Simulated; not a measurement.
MoF4: start and end of a relaxation

A trial structure of MoF4 was built thus: random cell by space group and Wyckoff sites (P6/mmm, No. 191). The dimensions are guesses.

POSCAR.start

```
Mo F
1.0
     4.41597    0.00000    0.00000
    -2.20799    3.82435    0.00000
     0.00000    0.00000    4.18267
Mo F
1 4
Direct
  0.00000 0.00000 0.00000
  0.50000 0.00000 0.00000
  0.00000 0.50000 0.00000
  0.50000 0.50000 0.00000
  0.00000 0.00000 0.50000
```

All numbers below come from an electronic-structure code, DFT PBE, scalar-relativistic, plane waves, PAW. Cutoff 420 eV, Gaussian smearing, Γ-centred meshes. Cell and atoms relax first on a coarse mesh and then on a finer one. In between, the cell is made exact in the group found at 0.06 Å. In metals the finer mesh still leaves noise of several meV/atom or more. The steps can't lower the symmetry of their start. Collinear spin, starting moments Mo 1.0 μB.

POSCAR.end

```
Mo F
1.0
     4.34561    0.00000    0.00000
    -2.17280    3.76341    0.00000
     0.00000    0.00000    4.04335
Mo F
1 4
Direct
  0.00000 0.00000 0.00000
  0.50000 0.00000 0.00000
  0.00000 0.50000 0.00000
  0.50000 0.50000 0.00000
  0.00000 0.00000 0.50000
```

The symmetry stays P6/mmm (No. 191). The volume per atom shrinks by 6.4 %, from 14.1 to 13.2 Å³. The shortest distance goes from 2.09 Å (Mo–F) to 2.02 Å (Mo–F).

```json
{
  "Volume per atom": "13.23 Å³",
  "Density": "4.32 g/cm³",
  "Energy over the elements": "−1.75 eV/atom",
  "Gap on the 12×12×10 mesh of the 5-atom cell": "0 eV (a metal)",
  "Net moment per atom": "0.40 μB",
  "Moment by site": "Mo 1.2 μB"
}
```

Energies over the elements count from the elements' standard structures at the same level (F₂ as a molecule), with no fitted energy shifts.

The last run used collinear spin and Gaussian smearing of 0.10 eV. The magnetic state reached may not be the lowest. A structure relaxed within its symmetry needn't be a true minimum. In all, the 3 runs took 2.7 min on 1 thread of Intel(R) Xeon(R) Processor @ 2.70GHz, on a shared host. Another cell of MoF4 relaxed alike, in Im-3m, lies 0.36 eV/atom lower, so this cell isn't the stable form at this level. Site moments count only spheres around the atoms; the net moment includes the space between them.
